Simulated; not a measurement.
Theory: DFT PBE, scalar-relativistic, plane waves, PAW. All cells share a 420 eV cutoff and Γ-centred k meshes spaced about 0.3 Å⁻¹ or finer (0.25 for metals, 2π included). No spin polarisation.

All energies are static (0 K, no zero-point motion).

Two forms of K₃Lu₃Hg₂ were relaxed alike.

A.

```xyz
8
Lattice="3.4190 1.9740 6.3988 -3.4190 1.9740 6.3988 0.0000 -3.9480 6.3988" Properties=species:S:1:pos:R:3 pbc="T T T"
K     0.0000    1.9740    6.3988
K    -1.7095   -0.9870    6.3988
K     1.7095   -0.9870    6.3988
Lu    0.0000   -1.9740    3.1994
Lu    1.7095    0.9870    3.1994
Lu   -1.7095    0.9870    3.1994
Hg    0.0000    0.0000    9.5981
Hg    0.0000    0.0000    0.0000
```

B.

```xyz
8
Lattice="6.8471 0.0000 0.0000 -3.4235 5.9297 0.0000 0.0000 0.0000 6.4046" Properties=species:S:1:pos:R:3 pbc="T T T"
K     1.7728    4.9767    0.0000
K    -1.7728    4.9767    0.0000
K     0.0000    1.9061    0.0000
Lu    5.1057    2.9478    3.2023
Lu    1.7414    2.9478    3.2023
Lu    3.4235    0.0342    3.2023
Hg    0.0000    0.0000    3.2023
Hg    3.4235    1.9766    0.0000
```

Question: Which would you expect to be lower, and how large is the difference?

Answer: They are level within the accuracy (6 meV/atom apart, with A the lower in these runs). A has space group R-3m (No. 166), 32.4 Å³/atom and no gap on its mesh; B has space group P-6m2 (No. 187), 32.5 Å³/atom and no gap. Even the lower one lies +0.21 eV/atom against the reference forms of the elements (uncorrected), so neither is stable at this level. In A, around K lie 2 Hg at 3.42 Å, 4 K at 3.42 Å, 2 Hg at 3.76 Å and 4 Lu at 3.76 Å; Lu is surrounded by 2 Hg at 3.42 Å, 4 Lu at 3.42 Å, 2 Hg at 3.76 Å and 4 K at 3.76 Å; Hg on its first site is surrounded by 6 Lu at 3.42 Å and 6 K at 3.76 Å; 1 more site not described. In B, K is surrounded by 2 K at 3.30 Å, 2 Hg at 3.42 Å, 2 K at 3.55 Å, 2 Hg at 3.73 Å and 4 Lu at 3.79 Å; Lu is surrounded by 4 Lu at 3.36–3.48 Å, 2 Hg at 3.42 Å, 2 Hg at 3.75 Å and 4 K at 3.79 Å; Hg on its first site is surrounded by 6 Lu at 3.42 Å and 6 K at 3.73 Å; 1 more site not described. Both come from trial cells of a structure search, whose lowest cell (R-3m, 40.6 Å³/atom) lies 52 meV/atom below the lower of the two.

The k mesh leaves some 4 meV/atom of noise in the energy of each metallic cell. Spin–orbit coupling, which can matter for Hg, is left out. Cells relaxed within their symmetry can be saddle points. Some candidate types were left out of the draw beforehand, so a known form may be missing.

Timing: 3 of the runs behind this (PBE cell relaxation; inputs of 8 atoms) took 4.2 to 9.3 min of wall time each, on one thread of Arm Neoverse V1. Launch command: `dft run input.yaml --threads 1 --pin off --max-ram 2560MiB --backend cpu --events-out ev --progress --plain --runs-dir out`. The hosts were shared, so the times are rough. The program was a development build.
